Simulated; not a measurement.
**The black arsenene monolayer between two gates**

How does the black arsenene monolayer take up charge from its gate?

Program: an electronic-structure code. Level of theory: plane-wave DFT, PBE-D3(BJ), built-in PAW, in the first sound run; inputs show where later runs differ. Results are calculated unless marked as measured.

**1. The structure**

The cell holds 4 atoms: 4 As. Cell: a = 4.750 Å, b = 3.680 Å, c = 35.980 Å, α = 90.0°, β = 90.0°, γ = 90.0°. Vacuum lies along c.

**2. Relaxing the slab**

The starting cell is a guess, so the in-plane lattice and the atoms are relaxed first, with the slab cut off from its images along the normal.

File input.yaml:

```yaml
crystal:
  lattice:
    - [4.75, 0.0, 0.0]
    - [0.0, 3.68, 0.0]
    - [0.0, 0.0, 35.98]
  atoms:
    - { symbol: As, position: [0.09, 0.0, 0.4655364091] }
    - { symbol: As, position: [0.41, 0.5, 0.468315731] }
    - { symbol: As, position: [0.91, 0.0, 0.5344635909] }
    - { symbol: As, position: [0.59, 0.5, 0.531684269] }
  periodic: [true, true, false]
kpoints:
  mp_grid: { grid: [8, 8, 1] }
hamiltonian:
  xc: pbe
  dispersion: d3bj
scf:
  occupations: { method: fermi_dirac, width: 0.05 }
  convergence: { dr2_threshold: 1.0e-09 }
relax:
  f_tol: 0.004
  max_steps: 90
  cell: {}
output:
  write_potential: true
  write_density: true
  volumetric_format: npy
```

Command:

```console
dft run input.yaml --threads 4 --pin off --max-ram 12288MiB --backend cpu --events-out ev --progress --plain --runs-dir out
```

Numbers of over 12 decimals in the logs are rounded to 6 here.

Output:

```text
Warning: relax.cell: scf.convergence.dr2_threshold = 1e-9 eV is looser than the 2.56821170234e-10 eV advised for a relaxation that steers and ends on the stress (1e-10 eV for each atom of the cell: 4, times the square of relax.cell.stress_2d_tol = 0.05 N/m over 12.5 Å (the atoms' height at the walk's start and 5 Å past either face), 4.006e-2 GPa, over a crystal's default 0.05). What an SCF threshold leaves in a stress goes as its square root, and in the free energy as the threshold itself, and one threshold admits the most on a small cell: [figures from the program's tests cut] Set scf.convergence.dr2_threshold to 2.56821170234e-10 eV or tighter. [rest of the remark cut]
Engine: dft, aarch64-unknown-linux-gnu
Pseudopotentials: kind: paw
Pseudopotential: As, paw, valence charge 15, recommended cutoff 420 eV (normal), As.paw
Functional definition: PBE
  parameter kappa = 0.804
  parameter beta = 0.066725
  exchange = pbe_x(kappa = kappa, mu = beta*pi^2/3)
  correlation = pbe_c(beta = beta)
Crystal: 4 atoms, lattice volume = 628.930 Å³
Basis set: ecut = 420 eV, 12215 PW (Γ), exchange–correlation on 64×50×486 points (8 copies of the dense FFT grid, shifted against one another)
Bands: 36, of which v1, the nominal top of the filled ones, is band 30 counted from 1 (29 counted from 0)
Symmetry: 4 space group operations
Space group: P2/m (ITA 10), of the structure as read, at distance tolerance 8.6e-5 Å
k-points: 25 of 64
Non-local potential: As, projectors of the file, l = 0: 2, l = 1: 2, l = 2: 3, l = 3: 1
PAW form: soft (Blöchl's): semilocal exchange-correlation on the pseudo side does not see the compensation charge
PAW one-centre angular grid: As, 590 points (default); XC on 64 Gauss nodes
Initial density: superposition of atomic densities (neutral atoms: chi_scale 0, normalization atom), corrected by the library's trained network
Initial wavefunctions: pseudopotential atomic-orbital guess
Functional: x = pbe(κ = 0.804, μ = 0.219515), c = pbe(β = 0.066725)
SCF iter   1: F=—  HF=-19425.020503 eV  |F-HF|=—  |Δ(HF+E_count)|=         —  Δρ=9.18e-4  dr2=1.22e-2  ethr=1.77e-3  ⟨swp⟩=10.0  Hψ=4436  notcnv=0
preconditioner: auto → Resta (q_TF=auto, 1.844 Å⁻¹)  ε∞=1.5  [insulator: Δε(μ)=0.340 eV  Ē_g=9.095 eV  σ=0.050 eV  W_gap=0.94  n_scr=64 (ndim 8)  ℏωp=6.6 eV  f_vac=0.817  D(μ)=0.05/eV (n_scr^D=0)  ε∞_Penn≈1.5  vacuum switching on, ρ_ref=6.0e-3 e/Å³]
SCF iter   2: F=—  HF=-19425.016104 eV  |F-HF|=—  |Δ(HF+E_count)|=   4.40e-3  Δρ=3.95e-4  dr2=8.99e-4  ethr=2.03e-5  ⟨swp⟩=4.2  Hψ=2492  notcnv=0  defer=22
SCF iter   3: F=—  HF=-19425.016706 eV  |F-HF|=—  |Δ(HF+E_count)|=   6.01e-4  Δρ=1.89e-4  dr2=1.58e-4  ethr=1.50e-6  ⟨swp⟩=3.3  Hψ=1285  notcnv=0  defer=22
SCF iter   4: F=—  HF=-19425.017040 eV  |F-HF|=—  |Δ(HF+E_count)|=   3.34e-4  Δρ=5.14e-5  dr2=1.26e-5  ethr=2.64e-7  ⟨swp⟩=2.9  Hψ=1277  notcnv=0  defer=22
SCF iter   5: F=—  HF=-19425.017090 eV  |F-HF|=—  |Δ(HF+E_count)|=   4.99e-5  Δρ=8.94e-6  dr2=4.40e-7  ethr=2.09e-8  ⟨swp⟩=3.0  Hψ=1372  notcnv=0  defer=22
SCF iter   6: F=—  HF=-19425.017113 eV  |F-HF|=—  |Δ(HF+E_count)|=   2.32e-5  Δρ=1.90e-6  dr2=3.93e-8  ethr=7.33e-10  ⟨swp⟩=3.6  Hψ=1933  notcnv=0  defer=22
SCF iter   7: F=—  HF=-19425.017113 eV  |F-HF|=—  |Δ(HF+E_count)|=   1.37e-8  Δρ=7.60e-7  dr2=7.52e-9  ethr=6.54e-11  ⟨swp⟩=3.0  Hψ=1716  notcnv=0  defer=22
SCF iter   8: F=-19425.017113 eV  HF=-19425.017113 eV  |F-HF|=2.72e-9  |Δ(HF+E_count)|=   9.33e-9  Δρ=1.99e-7  dr2=2.05e-10  ethr=1.67e-12  ⟨swp⟩=9.2  Hψ=6986  notcnv=0
SCF 1 converged in 8 iterations: F = -19425.017113 eV  dr2 = 2.05e-10
  greatest PAW one-centre occupation: 0.999 electrons in one spin orbital (limit 2), on the As atom at site 2 (counted from 0), in its partial waves of l = 2
relax step   1: F+E_penalty+E_count = -19425.01711324 eV  Δ(F+E_penalty+E_count) = +0.000e0 eV  max|allowed force component| = 1.609e0 eV/Å  Δτ_max = 0.0000 Å  P = +2.354 N/m  Ω = 628.930 Å³  fix = [c, alpha, beta]  reactions: c +0.000 N/m; beta +0.000 N/m/rad  (8 SCF iters, accepted)
Crystal: 4 atoms, lattice volume = 610.194 Å³
Basis set: ecut = 420 eV, 11801 PW (Γ), exchange–correlation on 64×50×486 points (8 copies of the dense FFT grid, shifted against one another)
Initial density: handed on by an earlier stage of this run
Initial wavefunctions: those handed on with the density
iter 1 solved again at ethr=1.77e-4 eV; its pass at ethr=3.10e-3 eV (dr2=1.06e-1 eV) is discarded
SCF iter   1: F=—  HF=-19425.328143 eV  |F-HF|=—  |Δ(HF+E_count)|=         —  Δρ=4.42e-3  dr2=1.09e-1  ethr=1.77e-4  ⟨swp⟩=2.2  Hψ=5437  notcnv=0
preconditioner: auto → Resta (q_TF=auto, 1.854 Å⁻¹)  ε∞=1.6  [insulator: Δε(μ)=0.606 eV  Ē_g=8.885 eV  σ=0.050 eV  W_gap=1.00  n_scr=64 (ndim 8)  ℏωp=6.7 eV  f_vac=0.815  D(μ)=0.01/eV (n_scr^D=0)  ε∞_Penn≈1.6  vacuum switching on, ρ_ref=5.7e-3 e/Å³]
SCF iter   2: F=—  HF=-19425.306511 eV  |F-HF|=—  |Δ(HF+E_count)|=   2.16e-2  Δρ=2.07e-3  dr2=1.60e-2  ethr=1.77e-4  ⟨swp⟩=3.8  Hψ=1536  notcnv=0  defer=1
SCF iter   3: F=—  HF=-19425.305929 eV  |F-HF|=—  |Δ(HF+E_count)|=   5.81e-4  Δρ=9.91e-4  dr2=3.52e-3  ethr=2.67e-5  ⟨swp⟩=3.2  Hψ=1980  notcnv=0  defer=5
SCF iter   4: F=—  HF=-19425.306201 eV  |F-HF|=—  |Δ(HF+E_count)|=   2.72e-4  Δρ=1.99e-4  dr2=1.84e-4  ethr=5.87e-6  ⟨swp⟩=3.7  Hψ=1957  notcnv=0  defer=5
SCF iter   5: F=—  HF=-19425.306227 eV  |F-HF|=—  |Δ(HF+E_count)|=   2.60e-5  Δρ=2.97e-5  dr2=5.75e-6  ethr=3.07e-7  ⟨swp⟩=3.4  Hψ=1691  notcnv=0  defer=5
SCF iter   6: F=—  HF=-19425.306234 eV  |F-HF|=—  |Δ(HF+E_count)|=   6.57e-6  Δρ=9.49e-6  dr2=9.18e-7  ethr=9.59e-9  ⟨swp⟩=3.7  Hψ=2012  notcnv=0  defer=5
SCF iter   7: F=—  HF=-19425.306234 eV  |F-HF|=—  |Δ(HF+E_count)|=   5.60e-9  Δρ=2.87e-6  dr2=4.79e-8  ethr=1.53e-9  ⟨swp⟩=3.9  Hψ=1913  notcnv=0  defer=5
SCF iter   8: F=—  HF=-19425.306234 eV  |F-HF|=—  |Δ(HF+E_count)|=   4.12e-8  Δρ=7.25e-7  dr2=3.61e-9  ethr=7.98e-11  ⟨swp⟩=4.0  Hψ=1959  notcnv=0  defer=5
SCF iter   9: F=-19425.306234 eV  HF=-19425.306234 eV  |F-HF|=7.28e-12  |Δ(HF+E_count)|=   1.32e-9  Δρ=1.76e-7  dr2=2.20e-10  ethr=1.67e-12  ⟨swp⟩=10.7  Hψ=6150  notcnv=0
SCF 2 converged in 9 iterations: F = -19425.306234 eV  dr2 = 2.20e-10
  greatest PAW one-centre occupation: 0.999 electrons in one spin orbital (limit 2), on the As atom at site 3 (counted from 0), in its partial waves of l = 2
[...]
preconditioner: auto → Resta (q_TF=auto, 1.862 Å⁻¹)  ε∞=1.6  [insulator: Δε(μ)=0.318 eV  Ē_g=8.958 eV  σ=0.050 eV  W_gap=0.92  n_scr=68 (ndim 8)  ℏωp=6.8 eV  f_vac=0.815  D(μ)=0.07/eV (n_scr^D=0)  ε∞_Penn≈1.6  vacuum switching on, ρ_ref=5.8e-3 e/Å³]
SCF iter   2: F=—  HF=-19425.387471 eV  |F-HF|=—  |Δ(HF+E_count)|=   6.45e-3  Δρ=1.22e-3  dr2=4.78e-3  ethr=5.19e-5  ⟨swp⟩=2.6  Hψ=1261  notcnv=0
SCF iter   3: F=—  HF=-19425.387711 eV  |F-HF|=—  |Δ(HF+E_count)|=   2.40e-4  Δρ=4.29e-4  dr2=8.00e-4  ethr=7.96e-6  ⟨swp⟩=3.9  Hψ=1974  notcnv=0
SCF iter   4: F=—  HF=-19425.387692 eV  |F-HF|=—  |Δ(HF+E_count)|=   1.91e-5  Δρ=1.18e-4  dr2=5.34e-5  ethr=1.33e-6  ⟨swp⟩=3.6  Hψ=1881  notcnv=0
SCF iter   5: F=—  HF=-19425.387716 eV  |F-HF|=—  |Δ(HF+E_count)|=   2.34e-5  Δρ=1.78e-5  dr2=3.35e-6  ethr=8.89e-8  ⟨swp⟩=3.5  Hψ=1932  notcnv=0
SCF iter   6: F=—  HF=-19425.387735 eV  |F-HF|=—  |Δ(HF+E_count)|=   1.97e-5  Δρ=7.02e-6  dr2=2.76e-7  ethr=5.59e-9  ⟨swp⟩=3.9  Hψ=1954  notcnv=0
SCF iter   7: F=—  HF=-19425.387735 eV  |F-HF|=—  |Δ(HF+E_count)|=   1.08e-7  Δρ=2.00e-6  dr2=1.74e-8  ethr=4.61e-10  ⟨swp⟩=3.0  Hψ=1289  notcnv=0
SCF iter   8: F=-19425.387735 eV  HF=-19425.387735 eV  |F-HF|=1.49e-10  |Δ(HF+E_count)|=   1.79e-8  Δρ=3.78e-7  dr2=8.49e-10  ethr=1.67e-12  ⟨swp⟩=9.5  Hψ=7092  notcnv=0
SCF 3 converged in 8 iterations: F = -19425.387735 eV  dr2 = 8.49e-10
relax step   3: F+E_penalty+E_count = -19425.38773536 eV  Δ(F+E_penalty+E_count) = -8.150e-2 eV  max|allowed force component| = 4.721e-2 eV/Å  Δτ_max = 0.0988 Å  P = +0.450 N/m  Ω = 593.425 Å³  energy of the carried Pulay correction = +7.352e-4 eV  fix = [c, alpha, beta]  reactions: c +0.000 N/m; beta +0.000 N/m/rad  (8 SCF iters, accepted)
[...]
relax step   4: F+E_penalty+E_count = -19425.39073397 eV  Δ(F+E_penalty+E_count) = -2.999e-3 eV  max|allowed force component| = 1.713e-2 eV/Å  Δτ_max = 0.0115 Å  P = +0.131 N/m  Ω = 599.075 Å³  energy of the carried Pulay correction = +6.153e-4 eV  fix = [c, alpha, beta]  reactions: c -0.000 N/m; beta -0.000 N/m/rad  (7 SCF iters, accepted)
[...]
relax step   5: F+E_penalty+E_count = -19425.39097901 eV  Δ(F+E_penalty+E_count) = -2.450e-4 eV  max|allowed force component| = 6.143e-3 eV/Å  Δτ_max = 0.0020 Å  P = +0.009 N/m  Ω = 600.313 Å³  energy of the carried Pulay correction = +5.892e-4 eV  fix = [c, alpha, beta]  reactions: c +0.000 N/m; beta +0.000 N/m/rad  (6 SCF iters, accepted)
[...]
relax step   6: F+E_penalty+E_count = -19425.39099059 eV  Δ(F+E_penalty+E_count) = -1.158e-5 eV  max|allowed force component| = 1.620e-3 eV/Å  Δτ_max = 0.0008 Å  P = -0.002 N/m  Ω = 600.297 Å³  energy of the carried Pulay correction = +5.896e-4 eV  fix = [c, alpha, beta]  reactions: c +0.000 N/m; beta +0.000 N/m/rad  (5 SCF iters, accepted)
Initial wavefunctions: pseudopotential atomic-orbital guess (no wavefunctions were taken with the density)
iter 1 solved again at ethr=2.73e-7 eV; its pass at ethr=3.10e-3 eV (dr2=1.64e-4 eV) is discarded
SCF iter   1: F=—  HF=-19425.390452 eV  |F-HF|=—  |Δ(HF+E_count)|=         —  Δρ=1.22e-5  dr2=2.26e-7  ethr=2.73e-7  ⟨swp⟩=5.6  Hψ=7762  notcnv=0
preconditioner: auto → Resta (q_TF=auto, 1.859 Å⁻¹)  ε∞=1.6  [insulator: Δε(μ)=0.389 eV  Ē_g=8.915 eV  σ=0.050 eV  W_gap=0.96  n_scr=68 (ndim 8)  ℏωp=6.8 eV  f_vac=0.816  D(μ)=0.04/eV (n_scr^D=0)  ε∞_Penn≈1.6  vacuum switching on, ρ_ref=5.8e-3 e/Å³]
SCF iter   2: F=—  HF=-19425.390493 eV  |F-HF|=—  |Δ(HF+E_count)|=   4.10e-5  Δρ=7.10e-6  dr2=9.66e-8  ethr=3.76e-10  ⟨swp⟩=4.3  Hψ=2338  notcnv=0
SCF iter   3: F=—  HF=-19425.390497 eV  |F-HF|=—  |Δ(HF+E_count)|=   4.18e-6  Δρ=2.24e-6  dr2=8.84e-9  ethr=1.61e-10  ⟨swp⟩=2.2  Hψ=1197  notcnv=0
SCF iter   4: F=-19425.390498 eV  HF=-19425.390498 eV  |F-HF|=9.93e-9  |Δ(HF+E_count)|=   9.49e-7  Δρ=2.84e-7  dr2=6.21e-10  ethr=1.67e-12  ⟨swp⟩=14.7  Hψ=8148  notcnv=0
SCF 7 converged in 4 iterations: F = -19425.390498 eV  dr2 = 6.21e-10
relax step   7: F+E_penalty+E_count = -19425.39049775 eV  Δ(F+E_penalty+E_count) = +4.928e-4 eV  max|allowed force component| = 1.584e-3 eV/Å  Δτ_max = 0.0000 Å  P = -0.003 N/m  Ω = 600.297 Å³  fix = [c, alpha, beta]  reactions: c +0.000 N/m; beta +0.000 N/m/rad  stress off target by 6.72e-3 N/m on what of the cell is left free  SCF on the basis re-selected at this cell (its energy is not comparable with the rows above)  (4 SCF iters)
basis re-selected at this cell: Δ(F+E_penalty+E_count) = +4.928e-4 eV, ΔP = -0.002 N/m vs the last step (what re-selecting the basis moved, of the pressure what is left beyond the Pulay correction that the steps carried, after the strain that the cell walked since its last selection, with what the two solves' SCF thresholds leave and, on support functions, any second-order correction that the steps lacked; it is no m [...]
WARN: The input density's exchange-correlation potential varies sharply where the density is thin. Do not read a vacuum level from v_tot or v_xc, or from such a field of the output density. On a cell that repeats whose density bears no net charge and no dipole along the vacuum's axis use v_es (v_loc + v_h of the components); under efield.dipole_correction with no amplitude use v_es + v_field, which holds any external [...]
SCF converged after 4 iterations
Free energy (F): -19425.390498 eV
Harris-Foulkes:  -19425.390498 eV  (|F-HF|=9.93e-9)
Internal energy: -19425.389972 eV  (E = F + TS)
E sigma→0 (E₀):  -19425.390235 eV
Entropy (-TS):   -0.000525 eV (-0.131 meV/atom)
Fermi energy:    -3.992076 eV
--- Per-component energies (eV) ---
  E_band       = -1810.571873
  E_kinetic    = 409.273311
  E_local      = -153774.959802  (includes V_loc(G=0)·N_el)
  E_nonlocal   = -2682.716019
  E_hartree    = 76810.831588
  E_xc         = -315.946890
  E_vxc        = -315.388153  (∫ρ·V_xc dr)
  E_paw        = -7338.606138  (= ΣΔE_a)
  E_vpaw       = 931.558607  (= ΣTr[D̂ρ^β])
  E_aug_tail   = 0.000029  (compensation charges beyond the density's cutoff)
  E_ewald      = 67467.762364
  E_disp       = -1.028414  (pairwise vdW)
  E_smearing   = -0.000525  (= −TS)
  E_closure    = -0.000000  (closes the sum)
  Σ components = -19425.390498   (vs F -19425.390498, Δ=0.00e0)
--- Forces (eV/Å), atoms counted from 1 ---
  atom   1  As    -0.00053588    -0.00000000     0.00158431
  atom   2  As    -0.00077358     0.00000000     0.00158407
  atom   3  As     0.00053588     0.00000000    -0.00158431
  atom   4  As     0.00077358    -0.00000000    -0.00158407
  max |Σ_I F_I| component: 4.34e-19 eV/Å
--- 2D stress c σ (N/m, compression-positive) ---
       -0.006720      -0.000000      -0.000000
       -0.000000      -0.000204      -0.000000
       -0.000000      -0.000000      -0.000000
  P = ½ c Tr σ = -0.0035 N/m
--- Band table (eV; the first three rows and the last of 25) ---
  k-point 0: bands = [... 26 lower, -7.4352, -6.2425, -5.7720, -4.5250, -3.8089, -2.3884, -1.8129, -1.1069, ... 2 higher]
  k-point 1: bands = [... 26 lower, -7.8321, -6.1731, -6.1395, -4.6663, -3.6614, -1.9175, -1.4351, -1.3480, ... 2 higher]
  k-point 2: bands = [... 26 lower, -7.8176, -6.5403, -5.9444, -5.1157, -3.2329, -3.1748, -1.8384, -1.2214, ... 2 higher]
  k-point 24: bands = [... 26 lower, -8.4988, -8.4983, -6.0711, -6.0701, -1.8190, -1.8176, 0.2990, 0.2992, ... 2 higher]
  the weakly bound empty levels are not read free of the cell's end (no_gap_told)
--- Relaxed structure (6 steps of the walk, 6 accepted, 1 SCFs on fresh bases) ---
  F+E_penalty+E_count = -19425.39049775 eV   max|allowed force component| = 1.584e-3 eV/Å   (the final SCF, on the basis selected at the relaxed cell)
  cell:  # Å, volume = 600.2972 Å³
    - [4.512235, 0.0, 0]
    - [0.0, 3.697545, 0.0]
    - [0, 0.0, 35.98]
  atoms:
    - { symbol: As, position: [0.062836, 0.0, 0.466582] }
    - { symbol: As, position: [0.437250, 0.500000, 0.466582] }
    - { symbol: As, position: [0.937164, 0.0, 0.533418] }
    - { symbol: As, position: [0.562750, 0.500000, 0.533418] }
```

Run time: 61 s. Hardware: 4 threads of Arm Neoverse V1, shared host; peak memory 1.2 GiB; 4 min of CPU time.

Relaxation path:

```tsv
step	energy less that of the first step (eV)	largest force component (eV/Å)	volume (Å³)
1	0.0000	1.6093	628.93
2	-0.2891	0.5511	610.19
3	-0.3706	0.0472	593.42
4	-0.3736	0.0171	599.07
5	-0.3739	0.0061	600.31
6	-0.3739	0.0016	600.30
7*	-0.3734	0.0016	600.30
```

Relaxation steps marked * repeat the geometry before them on a plane-wave basis chosen anew for their cell, so energy and pressure can jump there.

The run keeps the 4 symmetry operations that it works with, so distortions that break them were not tested.

```tsv
cell as run	before	after	change
a (Å)	4.750	4.512	-5.0 %
b (Å)	3.680	3.698	+0.5 %
```

The atoms that moved most (Å, along periodic axes as changes of fractional coordinates times the final cell, across vacuum about the mean position):

```tsv
atom	dx	dy	dz	length
As4	-0.123	0.000	0.062	0.138
As2	0.123	0.000	-0.062	0.138
As3	0.123	0.000	-0.038	0.128
As1	-0.123	0.000	0.038	0.128
```

Final coordinates:

```xyz
4
Lattice="4.5122 0.0000 0.0000 0.0000 3.6975 0.0000 0.0000 0.0000 35.9800" Properties=species:S:1:pos:R:3
As    0.2835    0.0000   16.7876
As    1.9730    1.8488   16.7876
As    4.2287    0.0000   19.1924
As    2.5393    1.8488   19.1924
```

This step gave:

- energy at zero smearing: -19425.3902 eV

The lattice constant a goes from 4.750 to 4.512 Å.

(Continued in part 2 of 4.)

[Logs are printed without paths, hosts, clocks, repeated set-up lines and the standing remarks that a program may print on its own settings, such as how far it seeks lower states.]

[Hosts, paths, dates, database ids (printed as entryN), source tags and the programs' standing remarks are cut or masked in the printed files.]

[Maps of the electrostatic potential energy from the program leave out the sawtooth potential of an applied field or a dipole correction, so their vacuum need not be flat; planar profiles and work functions include it.]
